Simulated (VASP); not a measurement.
# BAs in VASP: one cell, several levels of theory, part 2 of 2

VASP 6.6.1, plane waves, PAW. The steps go on from the part before.

## 3. Single point with r2SCAN

The input, INCAR:

```
ENCUT = 520.000000
SIGMA = 0.020000
EDIFF = 1.00e-07
ALGO = Normal
METAGGA = R2SCAN
PREC = Accurate
IBRION = -1
ISIF = 2
ISMEAR = -1
NBANDS = 11
NELM = 120
NSW = 0
LASPH = .TRUE.
LCHARG = .FALSE.
LWAVE = .FALSE.
LREAL = .FALSE.
```

The input, KPOINTS:

```
KPOINTS created by Atomic Simulation Environment
0
Gamma
8 8 8
0 0 0
```

The input, POSCAR:

```
B  As
 1.0000000000000000
     0.0563000000000000    2.4799000000000002    2.4809000000000001
     2.4695000000000000    0.0666000000000000    2.4706000000000001
     2.4293000000000000    2.4293999999999998    0.1067000000000000
 B   As
   1   1
Cartesian
  2.4890507300000002  4.8698353299999999  2.5963976799999999
  1.2366198900000001  1.2121640200000001  1.2702749000000000
```

OSZICAR:

```text
N       E                     dE             d eps       ncg     rms          rms(c)
DAV:   1     0.134744980160E+01    0.13474E+01   -0.38841E+03  5720   0.659E+02
DAV:   2    -0.230044074509E+02   -0.24352E+02   -0.23304E+02  7661   0.106E+02
DAV:   3    -0.237469489859E+02   -0.74254E+00   -0.74065E+00  7082   0.174E+01
DAV:   4    -0.237489915972E+02   -0.20426E-02   -0.20425E-02  6330   0.104E+00
DAV:   5    -0.237489948057E+02   -0.32085E-05   -0.32083E-05  6972   0.447E-02    0.473E+00
DAV:   6    -0.222130872231E+02    0.15359E+01   -0.85978E-01  6062   0.470E+00    0.266E+00
DAV:   7    -0.221862735955E+02    0.26814E-01   -0.16250E-01  6663   0.211E+00    0.947E-01
DAV:   8    -0.221847536416E+02    0.15200E-02   -0.15039E-02  6616   0.906E-01    0.914E-02
DAV:   9    -0.221849619694E+02   -0.20833E-03   -0.44691E-04  6593   0.153E-01    0.432E-02
DAV:  10    -0.221849955548E+02   -0.33585E-04   -0.41871E-05  6317   0.509E-02    0.120E-02
DAV:  11    -0.221849960513E+02   -0.49656E-06   -0.42336E-06  6611   0.162E-02    0.415E-03
DAV:  12    -0.221849963906E+02   -0.33922E-06   -0.33733E-07  6478   0.423E-03    0.612E-04
DAV:  13    -0.221849964716E+02   -0.81019E-07   -0.18449E-08  3064   0.940E-04
   1 F= -.22184996E+02 E0= -.22184996E+02  d E =-.119425E-10
```

From OUTCAR:

```text
k-points           NKPTS =    260   k-points in BZ     NKDIM =    260   number of bands    NBANDS=     11

   NELECT =       8.0000    total number of electrons

   dimension x,y,z NGX =    28 NGY =   28 NGZ =   28
   dimension x,y,z NGXF=    56 NGYF=   56 NGZF=   56

  energy-cutoff  :      520.00
  volume of cell :       28.38
      direct lattice vectors                 reciprocal lattice vectors
     0.056300000  2.479900000  2.480900000    -0.211272684  0.202228388  0.205727145
     2.469500000  0.066600000  2.470600000     0.203079834 -0.212184518  0.207490423
     2.429300000  2.429400000  0.106700000     0.210097149  0.211009019 -0.215691779

 k-points in reciprocal lattice and weights: KPOINTS created by Atomic Simulation Env
   0.00000000  0.00000000  0.00000000       0.002
   0.12500000 -0.00000000  0.00000000       0.004
   0.25000000 -0.00000000  0.00000000       0.004
   0.37500000 -0.00000000  0.00000000       0.004
   0.50000000 -0.00000000  0.00000000       0.002
  -0.00000000  0.12500000 -0.00000000       0.004
   0.12500000  0.12500000  0.00000000       0.004
   0.25000000  0.12500000  0.00000000       0.004
[... 252 more k-points ...]

 E-fermi :   6.0633

 k-point     1 :       0.0000    0.0000    0.0000
  band No.  band energies     occupation
      1     -10.2136      2.00000
      2       5.4766      2.00000
      3       5.5508      2.00000
      4       5.6898      2.00000
      5       8.1397      0.00000
      6       9.0155      0.00000
      7       9.3785      0.00000
      8      10.6731      0.00000
      9      15.8111      0.00000
     10      18.8864      0.00000
     11      18.9090      0.00000

 k-point     2 :       0.1250   -0.0000    0.0000
  band No.  band energies     occupation
      1      -9.9545      2.00000
      2       3.5203      2.00000
      3       5.0425      2.00000
      4       5.2272      2.00000
      5       8.5795      0.00000
      6       9.4276      0.00000
      7      10.1109      0.00000
      8      11.8101      0.00000
      9      16.6376      0.00000
     10      17.5162      0.00000
     11      17.8993      0.00000

 k-point     3 :       0.2500   -0.0000    0.0000
  band No.  band energies     occupation
      1      -9.2015      2.00000
      2       0.4894      2.00000
      3       4.3485      2.00000
      4       4.4807      2.00000
      5       8.6243      0.00000
      6      10.0427      0.00000
      7      10.8851      0.00000
      8      13.8506      0.00000
      9      16.7683      0.00000
     10      17.4406      0.00000
     11      17.8579      0.00000

 k-point     4 :       0.3750   -0.0000    0.0000
  band No.  band energies     occupation
      1      -8.0904      2.00000
      2      -2.1229      2.00000
      3       3.8548      2.00000
      4       3.9687      2.00000
      5       8.3723      0.00000
      6      10.2981      0.00000
      7      11.0904      0.00000
      8      14.9724      0.00000
      9      17.4522      0.00000
     10      18.5688      0.00000
     11      19.4066      0.00000

 k-point     5 :       0.5000   -0.0000    0.0000
  band No.  band energies     occupation
      1      -7.3360      2.00000
      2      -3.3921      2.00000
      3       3.6760      2.00000
      4       3.8002      2.00000
      5       8.2680      0.00000
      6      10.2751      0.00000
      7      11.0563      0.00000
      8      15.0968      0.00000
      9      18.5491      0.00000
     10      20.2111      0.00000
     11      21.2317      0.00000

 k-point     6 :      -0.0000    0.1250   -0.0000
  band No.  band energies     occupation
      1      -9.9512      2.00000
      2       3.6496      2.00000
      3       5.0270      2.00000
      4       5.1076      2.00000
      5       8.5426      0.00000
      6       9.3718      0.00000
      7      10.0872      0.00000
      8      11.8748      0.00000
      9      16.6644      0.00000
     10      17.5021      0.00000
     11      17.8830      0.00000

 k-point     7 :       0.1250    0.1250    0.0000
  band No.  band energies     occupation
      1      -9.8667      2.00000
      2       4.0161      2.00000
      3       4.3283      2.00000
      4       4.4592      2.00000
      5       8.3073      0.00000
      6      10.1065      0.00000
      7      10.5792      0.00000
      8      11.7427      0.00000
      9      16.1550      0.00000
     10      17.1069      0.00000
     11      19.2460      0.00000

 k-point     8 :       0.2500    0.1250    0.0000
  band No.  band energies     occupation
      1      -9.2773      2.00000
      2       1.4632      2.00000
      3       3.5750      2.00000
      4       3.9609      2.00000
      5       8.6184      0.00000
      6      10.5672      0.00000
      7      11.5191      0.00000
      8      12.6083      0.00000
      9      16.0940      0.00000
     10      18.4103      0.00000
     11      19.0453      0.00000

 k-point     9 :       0.3750    0.1250    0.0000
  band No.  band energies     occupation
      1      -8.2631      2.00000
      2      -1.2212      2.00000
      3       3.1356      2.00000
      4       3.2026      2.00000
      5       8.9151      0.00000
      6      10.7220      0.00000
      7      11.9382      0.00000
      8      13.4723      0.00000
      9      17.3291      0.00000
     10      18.7760      0.00000
     11      20.1469      0.00000

 k-point    10 :       0.5000    0.1250    0.0000
  band No.  band energies     occupation
      1      -7.2381      2.00000
      2      -3.0562      2.00000
      3       2.5281      2.00000
      4       3.2208      2.00000
      5       8.9047      0.00000
      6      10.7462      0.00000
      7      11.6740      0.00000
      8      15.0720      0.00000
      9      17.8475      0.00000
     10      19.7001      0.00000
     11      20.8609      0.00000

 k-point    11 :      -0.3750    0.1250   -0.0000
  band No.  band energies     occupation
      1      -7.5102      2.00000
      2      -2.6166      2.00000
      3       2.2826      2.00000
      4       3.6341      2.00000
      5       9.0073      0.00000
      6      10.8888      0.00000
      7      11.3478      0.00000
      8      15.0305      0.00000
      9      17.5329      0.00000
     10      18.7223      0.00000
     11      20.8351      0.00000

 k-point    12 :      -0.2500    0.1250   -0.0000
  band No.  band energies     occupation
      1      -8.6305      2.00000
      2      -0.3789      2.00000
      3       2.4867      2.00000
      4       4.3321      2.00000
      5       9.1103      0.00000
      6      10.7496      0.00000
      7      11.2632      0.00000
      8      13.6158      0.00000
      9      16.1633      0.00000
     10      18.3653      0.00000
     11      19.9598      0.00000

 k-point    13 :      -0.1250    0.1250   -0.0000
  band No.  band energies     occupation
      1      -9.5232      2.00000
      2       2.2209      2.00000
      3       3.3336      2.00000
      4       5.0304      2.00000
      5       8.7538      0.00000
      6      10.1381      0.00000
      7      10.7728      0.00000
      8      12.7352      0.00000
      9      16.1001      0.00000
     10      17.8540      0.00000
     11      18.1571      0.00000

 k-point    14 :      -0.0000    0.2500   -0.0000
  band No.  band energies     occupation
      1      -9.1880      2.00000
      2       0.5919      2.00000
      3       4.3341      2.00000
      4       4.3605      2.00000
      5       8.5139      0.00000
      6      10.0127      0.00000
      7      10.8442      0.00000
      8      13.8762      0.00000
      9      16.7786      0.00000
     10      17.3637      0.00000
     11      17.8832      0.00000

 k-point    15 :       0.1250    0.2500   -0.0000
  band No.  band energies     occupation
      1      -9.2674      2.00000
      2       1.5585      2.00000
      3       3.5643      2.00000
      4       3.8755      2.00000
      5       8.5833      0.00000
      6      10.4604      0.00000
      7      11.4691      0.00000
      8      12.5878      0.00000
      9      16.1425      0.00000
     10      18.4302      0.00000
     11      19.0764      0.00000

 k-point    16 :       0.2500    0.2500    0.0000
  band No.  band energies     occupation
      1      -8.8475      2.00000
      2       1.2834      2.00000
      3       2.7827      2.00000
      4       2.8831      2.00000
      5       7.4703      0.00000
      6      10.3415      0.00000
      7      13.0900      0.00000
      8      13.2279      0.00000
      9      16.3397      0.00000
     10      19.9390      0.00000
     11      20.3777      0.00000

[... the tables of k-points 17 to 260 left out ...]

  Total       -0.7226019     -0.6982294     -0.6729832     -0.0729826     -1.3013123     -1.1380408
  in kB      -40.8005559    -39.4244013    -37.9989119     -4.1208464    -73.4765054    -64.2576443
  external PRESSURE =     -39.4079563 kB  Pullay stress =       0.0000000 kB

 POSITION                                       TOTAL-FORCE (eV/Angst)
 -----------------------------------------------------------------------------------
      2.48905      4.86984      2.59640         0.161605      0.324762     -0.120472
      1.23662      1.21216      1.27027        -0.161605     -0.324762      0.120472
 -----------------------------------------------------------------------------------
    total drift:                                0.000069      0.000045      0.000007

  FREE ENERGIE OF THE ION-ELECTRON SYSTEM (eV)
  ---------------------------------------------------
  free  energy   TOTEN  =       -22.1849964716 eV

  energy  without entropy=      -22.1849964716  energy(sigma->0) =      -22.18499647
```

The r2SCAN gap is 1.13 eV and indirect (Γ to (0.00, 0.50, 0.50)) among the points of the k mesh, with 2.45 eV as the least direct one. The pressure is -3.94 GPa, and the largest force is 0.382 eV/Å, on atom 1 (B).

## 4. What came out

The summary covers parts 1 to 2.

| level | gap (eV) | pressure (GPa) | largest force (eV/Å) |
| --- | --- | --- | --- |
| PBE | 0.95* | -1.42 | 0.419 |
| r2SCAN | 1.13* | -3.94 | 0.382 |

A star marks a gap among the mesh's points alone.

The gap runs from 0.95 eV (PBE) to 1.13 eV (r2SCAN). The pressure is highest with PBE (-1.4 GPa) and lowest with r2SCAN (-3.9 GPa), which orders the cells that they would relax to. Forces up to 0.42 eV/Å (PBE) show atoms off their equilibrium places at that level; the least is 0.382 eV/Å (r2SCAN).
